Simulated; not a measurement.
# Kick test of a cell of Zn2SeS

The cell was found from a structure generator's guess, not taken from experiment.

Method: DFT PBE, scalar-relativistic, plane waves, PAW. Cutoff 420 eV; k points 12×12×12 on the computed 8-atom cell (Γ-centred); Gaussian smearing, width 0.02 eV; no spin polarisation.

The cell below (8 atoms, space group R3m (No. 160)) is relaxed within its symmetry.

```yaml
crystal:
  lattice:
    - [1.97445, 1.13995, 12.93587]
    - [-1.97445, 1.13995, 12.93587]
    - [0.00000, -2.27989, 12.93587]
  atoms:
    - { symbol: Zn, position: [0.58148, 0.58148, 0.58148] }
    - { symbol: Zn, position: [0.00172, 0.00172, 0.00172] }
    - { symbol: Zn, position: [0.41465, 0.41465, 0.41465] }
    - { symbol: Zn, position: [0.16855, 0.16855, 0.16855] }
    - { symbol: Se, position: [0.10446, 0.10446, 0.10446] }
    - { symbol: Se, position: [0.93778, 0.93778, 0.93778] }
    - { symbol: S, position: [0.35384, 0.35384, 0.35384] }
    - { symbol: S, position: [0.52077, 0.52077, 0.52077] }
```

For the test it was strained at random (σ = 1.5 % a component), the atoms were moved at random (σ = 0.05 Å), and all was relaxed again on a coarse 6×6×6 mesh (in the run’s order of axes) with 0.10 eV smearing, with no symmetry imposed.

**Question.** Is the structure stable against such a distortion?

**Answer.** It returns, within 1 meV/atom of the unmoved cell on that mesh and with the same symmetry when read at 0.1 Å (Cm at 0.01 Å, so small strains and shifts remain). No instability shows in this cell; modes of other wave vectors, which need another repeat, aren't tested.

Wall-clock times with 8 atoms in the input, where recorded: PBE single point, 15 s; PBE cell relaxation (2 runs), 3.1 to 5.2 min each. They ran on 4 threads of Intel Xeon at 2.5 GHz (Skylake/Cascade Lake). Launch command: `dft run input.yaml --threads 4 --pin off --max-ram 8192MiB --backend cpu --events-out ev --progress --plain --runs-dir out`. The times give a sense of scale, and aren't a controlled comparison. The hosts were shared with other jobs. The program was a development build.
